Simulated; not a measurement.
Mn₂Nb, a known structure type with other elements, at an estimated volume

```
Mn Nb
1.0
     0.00000    3.26350    0.00000
     3.26350    0.00000    0.00000
     1.63175    1.63175   -4.10519
Mn Nb
2 1
Cartesian
  1.6317 1.6317 -1.3711
  3.2635 3.2635 -2.7341
  0.0000 0.0000 0.0000
```

Method: PBE, no spin polarisation; PAW, plane waves to 420 eV, 8×8×8 Γ-centred mesh, gaussian occupations (width 0.0102 eV), atoms fixed.

Problem. Is the cell too large or too small?

Solution. The pressure is -15.5 GPa (compression positive), so with the atoms held at these fractions the cell would first shrink. The principal stresses -20.8, -20.8, -4.9 GPa differ, so its shape would change too.

Problem. Where is the largest force?

Solution. The largest is on Mn1 (and as large on other atoms): 0.33 eV/Å, components (0.00, 0.00, -0.33). It makes 59° with the line to a nearest neighbour, Mn2 at 2.68 Å.

Problem. Is it stable against the elements?

Solution. 0.33 eV an atom against the elements' usual phases (free molecules for gases, crystals otherwise, with no correction for O₂ or N₂), so at this geometry it isn't bound against them. Relaxing would lower it.

Problem. What happens at the Fermi level?

Solution. It is a metal, with about 5.8 states/eV a cell as the mean within 0.25 eV of the Fermi level, mostly Mn d (82 %) and Nb d (14 %).

Origin: a known structure type with other elements, at an estimated volume, so it need not be a known compound. Caveats: no spin polarisation, so a magnetic state may lie lower; atoms or cell far from equilibrium.

It took 24 s on 1 thread of Arm Neoverse V2 (shared host), peak memory 0.37 GiB, starting from a saved density. The time holds forces, stress, Bader, DOS, bands, ELF.
